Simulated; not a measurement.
# SrAlSi: the cost of one run

Program: an electronic-structure code. Level of theory: DFT PBEsol, scalar-relativistic, plane waves, PAW. These are calculated values, not measurements.

## 1. The starting structure

It takes space group P-6m2 (No. 187, hexagonal). The conventional cell has a = 4.242 Å, b = 4.242 Å, c = 4.636 Å, α = 90.00°, β = 90.00°, γ = 120.00°. Around Sr (site symmetry -6m2) lie 6 Al at 3.37 Å and 6 Si at 3.37 Å. Around Al (site symmetry -6m2) lie 3 Si at 2.45 Å. Si (site symmetry -6m2) has 3 Al at 2.45 Å and 6 Sr at 3.37 Å as nearest neighbours.

Coordinates:

```
Sr Al Si
1.0
     4.24182    0.00000    0.00000
    -2.12091    3.67353    0.00000
     0.00000    0.00000    4.63591
Sr Al Si
1 1 1
Direct
  0.00000 0.00000 0.00000
  0.66667 0.33333 0.50000
  0.33333 0.66667 0.50000
```

It goes back to an entry of the Materials Project.

It is the result of an earlier relaxation at this level (volume 24.08 Å³/atom; gap on the mesh: none (metal)).

## 2. A stricter relaxation, with the smearing for a metal

Response runs need a geometry at rest under their own mesh and occupations; hence this stricter relaxation.

Input file input.yaml:

```yaml
crystal:
  lattice:
    - [4.2418233322, 0.0, 0.0]
    - [-2.1209116661, 3.6735267641, 0.0]
    - [0.0, 0.0, 4.6359118531]
  atoms:
    - { symbol: Sr, position: [0.0, 0.0, 0.0] }
    - { symbol: Al, position: [0.6666666667, 0.3333333333, 0.5] }
    - { symbol: Si, position: [0.3333333333, 0.6666666667, 0.5] }
basis:
  ecutwfc: 420
kpoints:
  mp_grid: { grid: [12, 12, 10] }
hamiltonian:
  xc: pbesol
scf:
  occupations: { method: fermi_dirac, width: 0.15 }
output:
  forces: true
  stress: true
  eigenvalues: true
relax:
  adjacent_minimum: "off"
  f_tol: 0.001
  max_steps: 60
  cell: { stress_tol: 0.01 }
```

What time and memory should one allow on 1 thread of an x86-64 CPU, shared host?

About 35 s, with a peak of 0.5 GiB.
